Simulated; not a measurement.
An input:

```yaml
crystal:
  lattice:
    - [1.6395541739, -7.5017627794, 0.0]
    - [1.6395541739, 7.5017627794, 0.0]
    - [0.0, 0.0, 4.6516739921]
  atoms:
    - { symbol: P, position: [0.0689909011, 0.9310090989, 0.9084753894] }
    - { symbol: P, position: [0.5689909011, 0.4310090989, 0.5915246106] }
    - { symbol: P, position: [0.9310090989, 0.0689909011, 0.0915246106] }
    - { symbol: P, position: [0.4310090989, 0.5689909011, 0.4084753894] }
hamiltonian:
  xc: revpbe
  pseudopotentials:
    kind: paw
    paw:
      P: "pseudopotentials/P.paw"
basis:
  ecutwfc: 420
  fft_grid_basis: typed
kpoints:
  mp_grid: { grid: [9, 9, 6], shift: [0, 0, 0] }
magnetization:
  spin_polarized: false
scf:
  occupations: { method: fermi_dirac, width: 0.05 }
output:
  stress: true
```

Output

```
Engine: dft, x86_64-unknown-linux-gnu
Pseudopotentials: kind: paw
Pseudopotential: P, paw, valence charge 5, recommended cutoff 420 eV (normal) 
Functional definition: revPBE
  parameter kappa = 1.245
  parameter beta = 0.06672455060314922
  exchange = pbe_x(kappa = kappa, mu = beta*pi^2/3)
  correlation = pbe_c(beta = beta)
Crystal: 4 atoms, lattice volume = 114.427 Å³
Basis set: ecut = 420 eV, 2243 PW (Γ)
Bands: 14, of which v1, the nominal top of the filled ones, is band 10 counted from 1 (9 counted from 0)
Symmetry: 8 space group operations
Space group: Cmce (ITA 64), of the structure as read, at distance tolerance 4.9e-5 Å
k-points: 100 of 486
Non-local potential: P, projectors of the file, l = 0: 2, l = 1: 2, l = 2: 2
PAW form: soft (Blöchl's): semilocal exchange-correlation on the pseudo side does not see the compensation charge
PAW frozen core: P, regenerated for the run's functional, and the local potential with it (the file was generated under x = pbe(κ = 0.804, μ = 0.2195149727645171), c = pbe(β = 0.06672455060314922))
PAW one-centre angular grid: P, 110 points (default); XC on 64 Gauss nodes
Initial density: superposition of atomic densities (neutral atoms: chi_scale 0, normalization atom), corrected by the library's trained network
Initial wavefunctions: pseudopotential atomic-orbital guess
Functional: x = revpbe(κ = 1.245, μ = 0.2195149727645171), c = pbe(β = 0.06672455060314922)
SCF iter   1: F=—  HF=-3032.081391 eV  |F-HF|=—  |Δ(HF+E_count)|=         —  Δρ=2.87e-3  dr2=1.05e-2  ethr=1.77e-3  ⟨swp⟩=8.6  Hψ=11295  notcnv=0
SCF iter   2: F=—  HF=-3032.081159 eV  |F-HF|=—  |Δ(HF+E_count)|=   2.32e-4  Δρ=1.14e-3  dr2=2.47e-3  ethr=5.25e-5  ⟨swp⟩=2.7  Hψ=3666  notcnv=0
SCF iter   3: F=—  HF=-3032.080786 eV  |F-HF|=—  |Δ(HF+E_count)|=   3.73e-4  Δρ=6.75e-4  dr2=3.03e-4  ethr=1.23e-5  ⟨swp⟩=2.0  Hψ=2091  notcnv=0
SCF iter   4: F=—  HF=-3032.080894 eV  |F-HF|=—  |Δ(HF+E_count)|=   1.09e-4  Δρ=2.75e-4  dr2=5.36e-5  ethr=1.52e-6  ⟨swp⟩=2.5  Hψ=2540  notcnv=0
SCF iter   5: F=—  HF=-3032.080969 eV  |F-HF|=—  |Δ(HF+E_count)|=   7.47e-5  Δρ=6.10e-5  dr2=4.00e-6  ethr=2.68e-7  ⟨swp⟩=2.3  Hψ=2315  notcnv=0
SCF iter   6: F=—  HF=-3032.080972 eV  |F-HF|=—  |Δ(HF+E_count)|=   2.64e-6  Δρ=7.67e-6  dr2=1.43e-7  ethr=2.00e-8  ⟨swp⟩=2.4  Hψ=2643  notcnv=0
SCF iter   7: F=-3032.080972 eV  HF=-3032.080972 eV  |F-HF|=1.04e-9  |Δ(HF+E_count)|=   6.38e-9  Δρ=1.28e-6  dr2=2.19e-9  ethr=5.00e-10  ⟨swp⟩=5.4  Hψ=5434  notcnv=0
SCF 1 converged in 7 iterations: F = -3032.080972 eV  dr2 = 2.19e-9
SCF converged after 7 iterations
Free energy (F): -3032.080972 eV
Harris-Foulkes:  -3032.080972 eV  (|F-HF|=1.04e-9)
Internal energy: -3032.080967 eV  (E = F + TS)
E sigma→0 (E₀):  -3032.080970 eV
Entropy (-TS):   -0.000004 eV (-0.001 meV/atom)
Fermi energy:    3.582513 eV
--- Per-component energies (eV) ---
  E_band       = -62.208842
  E_kinetic    = 280.375500
  E_local      = -852.818374  (includes V_loc(G=0)·N_el)
  E_nonlocal   = 133.744287
  E_hartree    = 323.495532
  E_xc         = -245.352719
  E_vxc        = -241.582657  (∫ρ·V_xc dr)
  E_paw        = -2286.219330  (= ΣΔE_a)
  E_vpaw       = -28.917860  (= ΣTr[D̂ρ^β])
  E_aug_tail   = 0.000012  (compensation charges beyond the density's cutoff)
  E_ewald      = -385.212152
  E_core_change = -0.093725  (= ΣΔE_core)
  E_smearing   = -0.000004  (= −TS)
  E_closure    = -0.000000  (closes the sum)
  Σ components = -3032.080972   (vs F -3032.080972, Δ=0.00e0)
--- Stress (GPa, compression-positive) ---
        2.387466       0.000000       0.000000
        0.000000       1.731556       0.000000
        0.000000       0.000000       2.075995
  P = ⅓ Tr σ = 2.0650 GPa (20.650 kbar)
```

The revPBE equation of state behind this (4 atoms in its input) took 6.5 s of wall time on 2 threads (processor not recorded). The program was a development build.
